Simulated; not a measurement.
# YbSi2 (MoSi2-type structure)

Method: PBE, scalar-relativistic; no spin polarisation; PAW, 420 eV, Γ-centred 14×14×14 mesh, 0.05 eV Gaussian smearing; PAW files: the program's generated set soft_2.

```
CELL_PARAMETERS angstrom
-1.67934 1.67934 5.02323
1.67934 -1.67934 5.02323
1.67934 1.67934 -5.02323
ATOMIC_POSITIONS crystal
Yb 0.00000 0.00000 0.00000
Si 0.29639 0.29639 0.00000
Si 0.70361 0.70361 0.00000
```

The structure was built from a prototype; whether the compound forms in it isn't claimed.

The cell above was scaled in volume, and shape and atoms were relaxed at each volume within its symmetry. Energies are counted from the cell above.

```tsv
V (Å³/atom)	ΔE (meV/atom)	P (GPa)
17.85	13.6	4.4
18.13	7.1	3.1
18.51	1.7	1.5
18.89	0.0	0.0
19.27	1.6	-1.3
19.64	6.1	-2.5
20.21	17.9	-4.1
20.78	34.8	-5.4
```

Q: What do the points give for the equilibrium volume, the bulk modulus and its pressure derivative (third-order Birch–Murnaghan)?

A: V0 = 18.89 Å³/atom, B0 = 69 GPa, B0′ = 4.2.

B0·V0 = 69.5 GPa × 18.89 Å³ = 8.19 eV/atom sets the scale: near the minimum ΔE ≈ ½ B0 V0 x², with x = V/V0 − 1, and a pressure of 0.7 GPa squeezes the volume by about 1 %. At the ends of the curve: x = −5.5 % predicts 12.4 meV/atom and the run gives 13.6; x = +10.0 % predicts 40.9 meV/atom and the run gives 34.8. The curve is steeper than the parabola on the compressed side and flatter on the expanded side: the bulk modulus rises with pressure.

Without a U the 4f levels of Yb lie too near the Fermi level, so their share of the states there, and what hangs on it, is overstated. No spin–orbit coupling, a notable omission for heavy elements. Spin polarisation wasn't allowed in this run, so with an open shell this may not be the ground state. The run is a metal.

Wall time of the runs with 3 atoms in the input, where recorded: PBE fixed-volume relaxation (7 runs), 27 to 39 s each; PBE single point, 54 s. They ran on 2 threads of Arm Neoverse V2. Launch command: `dft run input.yaml --threads 2 --pin off --max-ram 2662MiB --backend cpu --events-out ev --progress --plain --runs-dir out`. The times give a sense of scale, and aren't a controlled comparison. The hosts were shared with other jobs. The program was a development build.
